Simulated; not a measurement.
**Notes on VPt₂**

```
Pt V
1.0
     0.00000    0.00000    3.88168
     2.75186    0.00000    0.00000
     1.37593    4.15529   -1.94084
Pt V
2 1
Cartesian
  2.7519 2.8007 0.0000
  1.3759 1.3546 1.9408
  0.0000 0.0000 0.0000
```

The numbers come from plane-wave PAW DFT: PBE, spin-orbit coupling, 420 eV, 7×7×7 Γ-centred k points, fermi-dirac occupations (width 0.1 eV). Nothing was relaxed.

The state carries no moments; the state need not be the lowest.

- Electronic structure: It is a metal, with about 2.2 states/eV a cell as the mean within 0.25 eV of the Fermi level, mostly V d (58 %) and Pt d (33 %).
- Formation energy: -0.53 eV an atom against the elements' usual phases (free molecules for gases, crystals otherwise, with no correction for O₂ or N₂), so it is bound against them; other compounds may still compete. Relaxing would lower it.
- Charges: Bader charges in e: V +1.21, Pt -0.61. In the mean V gives up most and Pt takes most.
- Forces: The largest is on Pt1 (and as large on other atoms): 0.16 eV/Å, components (0.00, 0.16, 0.00). It makes 0° with the line to a nearest neighbour, Pt2 at 2.71 Å, pointing towards it.
- Stress: The pressure is -1.8 GPa (compression positive), so with the atoms held at these fractions the cell would first shrink. The principal stresses -2.8, -2.6, 0.0 GPa differ, so its shape would change too.

Origin: a known structure type with other elements, at an estimated volume, so it need not be a known compound. Caveats: the k mesh is coarse if the cell is a metal; the SCF threshold is loose for a stress.

Timing: the run behind this (3 atoms in its input) took 4.9 min (wall time) on 2 threads (processor not recorded). The program was a development build.
